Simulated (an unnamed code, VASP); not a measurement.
**One calculation of GeSe, two programs**

File INCAR:

```
SYSTEM = GeSe
PREC = Accurate
ENCUT = 600
EDIFF = 1E-6
ISMEAR = 0
SIGMA = 0.01
LREAL = .FALSE.
LASPH = .TRUE.
NELM = 80
ALGO = Normal
ISIF = 3
LWAVE = .FALSE.
LCHARG = .FALSE.
GGA = PE
IBRION = 2
NSW = 100
EDIFFG = -0.01
```

The input KPOINTS:

```
regular mesh
0
G
  10 10 10
  0 0 0
```

File POSCAR:

```
GeSe
1.0
    0.0000000000      3.1738298254      3.1738298254
    3.1738298254      0.0000000000      3.1738298254
    3.1738298254      3.1738298254      0.0000000000
Ge Se
1 1
Direct
    0.0000000000      0.0000000000      0.0000000000
    0.2500000000      0.2500000000      0.2500000000
```

Input for the unnamed code:

```yaml
crystal:
  lattice:
    - [0.0, 3.1738298254, 3.1738298254]
    - [3.1738298254, 0.0, 3.1738298254]
    - [3.1738298254, 3.1738298254, 0.0]
  atoms:
    - { symbol: Ge, position: [0.0, 0.0, 0.0] }
    - { symbol: Se, position: [0.25, 0.25, 0.25] }
basis:
  ecutwfc: 420
kpoints:
  mp_grid: { grid: [10, 10, 10] }
hamiltonian:
  xc: pbe
scf:
  occupations: { method: gaussian, width: 0.01 }
output:
  forces: true
  stress: true
  eigenvalues: true
relax:
  adjacent_minimum: "off"
  f_tol: 0.01
  max_steps: 80
  cell: { stress_tol: 0.05 }
```

Change from the starting cell: ordered vacancies on the anion sites of fluorite (F-43m, No. 216).

Alike in both runs: task relaxation of cell and atoms; functional PBE; k mesh 10 × 10 × 10; occupations gaussian, width 0.01 eV; no spin polarisation.

```csv
,VASP,unnamed code
version,VASP 6.6.1,unnamed code
potentials or method,"VASP PAW PBE potentials, release 64 (Ge_d, Se)","scalar-relativistic, plane waves, PAW"
plane-wave cutoff (eV),600,420
valence electrons in the cell,20,30
```

VASP gave:

| Property | Result |
| --- | --- |
| gap on the k mesh at the Fermi level, each at its own relaxed structure (eV) | 0.01 |
| relaxed volume (Å³/atom) | 32.08 |
| relaxed cell length with the largest relative difference (Å) | 4.493 |

What did the unnamed code give for the same quantities?

gap on the k mesh at the Fermi level, each at its own relaxed structure (eV): none; relaxed volume (Å³/atom): 31.97; relaxed cell length with the largest relative difference (Å): 4.488.

A gap of «none» marks a metal or a gap that the smearing closes. The two sets of potentials don't hold the same shells in valence.

A k mesh can miss the band edges.

Time and hardware:

- unnamed code: 14 s of wall time on 1 thread of an Arm Neoverse V1, started by `dft run input.yaml --threads 1 --pin off --max-ram 2048MiB --backend cpu --events-out ev --progress --plain --runs-dir out`.

Each time is that of a single run on a shared host, so it is rough. The unnamed code's time covers its whole relaxation, of 2 steps. The unnamed code was a development build.
